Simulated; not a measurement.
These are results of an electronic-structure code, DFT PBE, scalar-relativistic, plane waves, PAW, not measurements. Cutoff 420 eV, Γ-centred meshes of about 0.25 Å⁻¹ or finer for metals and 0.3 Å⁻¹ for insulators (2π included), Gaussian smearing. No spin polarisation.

These are static total energies at zero pressure.

Two forms of Ta3Bi2I3 were relaxed alike.

A.

```
CELL_PARAMETERS angstrom
2.78398 1.60733 9.37462
-2.78398 1.60733 9.37462
0.00000 -3.21466 9.37462
ATOMIC_POSITIONS crystal
Ta 0.50000 0.50000 0.00000
Ta 0.00000 0.50000 0.50000
Ta 0.50000 0.00000 0.50000
Bi 0.76036 0.76036 0.76036
Bi 0.23964 0.23964 0.23964
I 0.05743 0.05743 0.05743
I 0.94257 0.94257 0.94257
I 0.50000 0.50000 0.50000
```

B.

```
CELL_PARAMETERS angstrom
4.72891 0.00000 0.00000
0.00000 4.72891 0.00000
0.00000 0.00000 11.95716
ATOMIC_POSITIONS crystal
Ta 0.00000 0.50000 0.06604
Ta 0.50000 0.00000 0.06604
Ta 0.00000 0.00000 0.94010
Bi 0.00000 0.50000 0.31123
Bi 0.50000 0.00000 0.31123
I 0.00000 0.00000 0.55788
I 0.00000 0.50000 0.81468
I 0.50000 0.00000 0.81468
```

Question: Which would you expect to be lower, and how large is the difference?

Answer: B is lower, by 11 meV/atom. A has space group R-3m (No. 166), 31.5 Å³/atom and no gap on its mesh; B has space group P4mm (No. 99), 33.4 Å³/atom and no gap. Counting I atoms around Bi and Ta (those within 1.25 times the shortest such distance or 1.15 times the sum of covalent radii; a plus sign parts nearer from farther groups; the shortest distance is added where it is long for a bond; a slash parts the counts of unlike sites), A has Ta 4, Bi 3+3 and B has Ta 1/4, Bi 2 from 3.8 Å. Even the lower one lies +0.57 eV/atom against the reference forms of the elements (uncorrected), so neither is stable at this level. Both come from trial cells of a structure search.

The k mesh leaves some 4 meV/atom of noise in the energy of each metallic cell. Weakly bound directions are ill-defined at this level, which has no dispersion term (P4mm), and this can change margins and order among such cells. These runs have no spin–orbit coupling, which can matter for Bi, I and Ta. Cells relaxed within their symmetry can be saddle points.

Timing: of two of the runs behind this (PBE cell relaxation; inputs of 8 atoms), the shorter took 6 min of wall time and the longer 8.1 min, on one thread of Intel Xeon Platinum 8259CL (Skylake/Cascade Lake). Launch command: `dft run input.yaml --threads 1 --pin off --max-ram 2560MiB --backend cpu --events-out ev --progress --plain --runs-dir out`. The hosts were shared, so the times are rough. The program was a development build.
